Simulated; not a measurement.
Computed with DFT PBE, scalar-relativistic, plane waves, PAW. All cells share a 420 eV cutoff and Γ-centred k meshes spaced at most about 0.3 Å⁻¹ (about 0.25 or finer for metals, 2π included). Spin is collinear in cells that carry moments; the others ran without spin or lost their moments.

All energies are static (0 K, no zero-point motion).

Question: Order these relaxed structures of MgNi2S3 by energy, lowest first, with the energy over the lowest of them.
A. (no moments) Space group P6_3/mmc (No. 194), hexagonal, a = 3.537 Å, c = 16.455 Å. Mg has 6 S at 2.59 Å and 2 Ni at 2.83 Å; around Ni lie 6 S at 2.38–2.41 Å, 1 Ni at 2.58 Å and 1 Mg at 2.83 Å; around S on a site of symmetry -6m2 lie 6 Ni at 2.41 Å; S on a site of symmetry 3m is surrounded by 3 Ni at 2.38 Å and 3 Mg at 2.59 Å.
B. (opposed moments near 0.9 μB) Space group P6_3/mmc (No. 194), hexagonal, a = 3.549 Å, c = 16.618 Å. Around Mg lie 6 S at 2.59 Å and 2 Ni at 2.84 Å; around Ni lie 6 S at 2.41–2.43 Å, 1 Ni at 2.62 Å and 1 Mg at 2.84 Å; S on a site of symmetry 3m is surrounded by 3 Ni at 2.41 Å and 3 Mg at 2.59 Å; S on a site of symmetry -6m2 is surrounded by 6 Ni at 2.43 Å.
C. (no moments) Space group I4/mmm (No. 139), tetragonal, a = 3.483 Å, c = 14.576 Å. Mg has 6 S at 2.46–2.58 Å; Ni is surrounded by 1 S at 2.26 Å and 5 S at 2.44–2.47 Å; around S on a site of symmetry 4mm lie 1 Ni at 2.26 Å, 4 Ni at 2.47 Å and 1 Mg at 2.58 Å; S on a site of symmetry 4/mmm is surrounded by 2 Ni at 2.44 Å and 4 Mg at 2.46 Å.

Answer: B (0 meV/atom), A (29 meV/atom), C (45 meV/atom). Counting S atoms around Mg and Ni (those within 1.25 times the shortest such distance or 1.15 times the sum of covalent radii): B has Mg 6, Ni 6; A has Mg 6, Ni 6; C has Mg 6, Ni 6. All come from invented guesses.

For metals, differences of a few meV/atom aren't resolved. No Hubbard U is applied to the 3d shell of Ni. Another magnetic order may lie lower. Cells relaxed within their symmetry can be saddle points. Some structure types and database cells were kept out of the candidates from the start, so a known form may be missing.
